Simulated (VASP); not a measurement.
# PN: screened Coulomb integrals of an active space by constrained RPA

PN, molecule in box, 2 atoms in the cell. PBE, constrained RPA for the effective Coulomb interaction; PAW potentials N_GW, P_GW (PBE set).

Target states: HOMO-2 to LUMO+1; Empty bands asked for: 150; Cutoff of the response function (eV): 100.

## Input

INCAR.step1:
```
  ENCUT = 420
  PREC = Accurate
  ISMEAR = -1
  SIGMA = 0.02
  LASPH = T
  EDIFF = 1E-7
  GGA = PE
  ALGO = Normal
  NELM = 150
  LWAVE = T
  LCHARG = F
```

INCAR.step2, as INCAR.step1 but for:
```
- ALGO = Normal
- NELM = 150
+ ALGO = Exact
+ NELM = 1
+ NBANDS = 155
+ LOPTICS = T
```

INCAR.step3:
```
SYSTEM = PN
ENCUT = 420 ; PREC = Accurate
ISMEAR = -1 ; SIGMA = 0.02
LASPH = .True. ; GGA = PE
ALGO = CRPA ; NBANDS = 156
ENCUTGW = 100 ; PRECFOCK = Fast
LOCALIZED_BASIS = BLOCH ; LWAVE = .False.
LCHARG = .False. ; NCRPA_BANDS = 3 4 5 6 7
NTARGET_STATES = 3 4 5 6 7
```

KPOINTS:
```
k-points
0
Gamma
  1 1 1
```

POSCAR:
```
PN
1.0
    5.5000000000      0.0000000000      0.0000000000
    0.0000000000      5.5000000000      0.0000000000
    0.0000000000      0.0000000000      6.9900000000
N P
1 1
Direct
    0.5000000000      0.5000000000      0.3933572200
    0.5000000000      0.5000000000      0.6066427800
```

Commands (each step's output is kept before the next begins):
```
cat potpaw_PBE.64/N_GW/POTCAR potpaw_PBE.64/P_GW/POTCAR > POTCAR
cp INCAR.step1 INCAR
mpirun -np 4 vasp_std > vasp.out
cp INCAR.step2 INCAR
mpirun -np 4 vasp_std > vasp.out
cp INCAR.step3 INCAR
mpirun -np 4 vasp_std > vasp.out
```

## Result

- Screened Coulomb integral, mean over all pairs of target states (eV): 8.30
- Bare Coulomb integral, mean over all pairs (eV): 11.41

Target levels:

| Band | Energy (eV) | Occupation |
|---|---|---|
| 3 | -7.01 | 1.00 |
| 4 | -7.01 | 1.00 |
| 5 | -6.50 | 1.00 |
| 6 | -1.99 | 0.00 |
| 7 | -1.99 | 0.00 |

Screened density-density integrals (eV):

| Band | 3 | 4 | 5 | 6 | 7 |
|---|---|---|---|---|---|
| 3 | 9.36 | 8.62 | 8.44 | 8.33 | 7.84 |
| 4 | 8.62 | 9.36 | 8.44 | 7.84 | 8.33 |
| 5 | 8.44 | 8.44 | 9.80 | 7.77 | 7.77 |
| 6 | 8.33 | 7.84 | 7.77 | 8.38 | 7.78 |
| 7 | 7.84 | 8.33 | 7.77 | 7.78 | 8.38 |

Screened exchange integrals (eV):

| Band | 3 | 4 | 5 | 6 | 7 |
|---|---|---|---|---|---|
| 3 | 9.36 | 0.49 | 0.42 | 1.72 | 0.35 |
| 4 | 0.49 | 9.36 | 0.42 | 0.35 | 1.72 |
| 5 | 0.42 | 0.42 | 9.80 | 0.48 | 0.48 |
| 6 | 1.72 | 0.35 | 0.48 | 8.38 | 0.41 |
| 7 | 0.35 | 1.72 | 0.48 | 0.41 | 8.38 |

Bare density-density integrals (eV):

| Band | 3 | 4 | 5 | 6 | 7 |
|---|---|---|---|---|---|
| 3 | 13.02 | 12.12 | 12.00 | 11.22 | 10.61 |
| 4 | 12.12 | 13.02 | 12.00 | 10.61 | 11.22 |
| 5 | 12.00 | 12.00 | 14.22 | 10.72 | 10.72 |
| 6 | 11.22 | 10.61 | 10.72 | 11.04 | 10.28 |
| 7 | 10.61 | 11.22 | 10.72 | 10.28 | 11.04 |

Limits: bands 3 and 4 have equal energies; bands 6 and 7 have equal energies, and equal levels are mixed arbitrarily, so single integrals with them aren't fixed; the molecule sits in a small periodic box, whose images bear on all the integrals, and no larger one was tried.

VASP 6.6.1 took 73 s on 4 cores (AMD EPYC 9R14 (Zen 4)), a shared host.
